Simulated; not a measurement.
This run works on a generated trial structure, not on a known crystal.

Input and command of a plane-wave DFT calculation:

```yaml
crystal:
  lattice:
    - [3.56480716, -5.40737534, 0.0]
    - [3.56480716, 5.40737534, 0.0]
    - [0.0, 0.0, 4.71058256]
  atoms:
    - { symbol: W, position: [0.0, 0.0, 0.5] }
    - { symbol: Cl, position: [0.28839999, 0.08768835, 0.0] }
    - { symbol: Cl, position: [0.71160001, 0.91231165, 0.0] }
    - { symbol: Cl, position: [0.08768835, 0.28839999, 0.0] }
    - { symbol: Cl, position: [0.91231165, 0.71160001, 0.0] }
    - { symbol: Cl, position: [0.5, 0.5, 0.0] }
basis:
  ecutwfc: 420
kpoints:
  mp_grid: { grid: [2, 2, 3] }
hamiltonian:
  xc: pbe
scf:
  occupations: { method: gaussian, width: 0.15 }
  lower_state_search: "off"
output:
  forces: true
  stress: true
  eigenvalues: true
relax:
  adjacent_minimum: "off"
  f_tol: 0.08
  max_steps: 16
  cell: { stress_tol: 0.8 }
```

```bash
dft run input.yaml --threads 1 --pin off --max-ram 2560MiB --backend cpu --events-out ev --progress --plain --runs-dir out
```

Processor: Intel(R) Xeon(R) Processor @ 2.70GHz, 1 thread, on a host shared with other jobs.

Estimate time, memory and problem size.

About 64 s, peak memory 0.43 GiB. It solves 31 bands at 6 k points (after reduction by symmetry) with about 3387 plane waves (on the last cell), in 126 SCF iterations over 15 ionic steps.
